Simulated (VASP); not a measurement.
Set up this calculation in VASP 6.6.1, as the native input.

```yaml
Task: relaxation of cell and atoms
Functional: PBE
Potentials_or_basis: VASP PAW PBE potentials, release 64 (Ca_sv, Be_sv, B, C)
Cutoff: 900 eV
k_mesh: 7 × 7 × 4
Occupations: fermi-dirac, width 0.05 eV
Spin: no spin polarisation
Further_INCAR_settings: ALGO = Fast; EDIFF = 1e-07; IBRION = 2; EDIFFG = -0.01; NSW = 60; ISIF = 3
```

The structure of CaBeBC lies in POSCAR:

```
CaBeBC
1.0
    3.3087300000      0.0000000000      0.0000000000
   -1.6543600000      2.8654400000      0.0000000000
    0.0000000000      0.0000000000      5.1304400000
Ca Be B C
1 1 1 1
Direct
    0.3333300000      0.6666700000      0.5285500000
    0.0000000000      0.0000000000      0.9787300000
    0.6666700000      0.3333300000      0.1480200000
    0.6666700000      0.3333300000      0.8683300000
```

The cell was built by a generator and needn't be a form met in nature.

One way to write it, as run:

INCAR

```
SYSTEM = CaBeBC
ALGO = Fast ; EDIFF = 1E-7
EDIFFG = -0.01 ; ENCUT = 900
GGA = PE ; IBRION = 2
ISIF = 3 ; ISMEAR = -1
LASPH = .TRUE. ; LCHARG = .FALSE.
LREAL = .FALSE. ; LWAVE = .FALSE.
NELM = 100 ; NSW = 60
PREC = Accurate ; SIGMA = 0.05
```

KPOINTS

```
k-points
0
G
  7 7 4
  0 0 0
```

Potentials or basis: VASP PAW PBE potentials, release 64 (Ca_sv, Be_sv, B, C).

Run with:

```console
$ cat potpaw_PBE.64/Ca_sv/POTCAR potpaw_PBE.64/Be_sv/POTCAR potpaw_PBE.64/B/POTCAR potpaw_PBE.64/C/POTCAR > POTCAR
$ mpirun -np 1 vasp_std > vasp.out
```

It gave:

The relaxed volume is 12.22 Å³/atom and the relaxed cell is a = 3.315 Å, b = 3.315 Å, c = 5.136 Å, α = 90.00°, β = 90.00°, γ = 120.00°. The space group after relaxing (to 0.05 Å) is P3m1 (No. 156). The energy gained by relaxing is 0.1 meV/atom. The ionic steps are 4 and the pressure after relaxing is -0.1 GPa. The largest force after relaxing is 0.006 eV/Å and the band gap on the k mesh is none (metal or under the smearing width).

Run time: 7.2 min on 1 thread of AMD EPYC 9R45 (Zen 5) (shared host), peak memory 0.29 GiB.
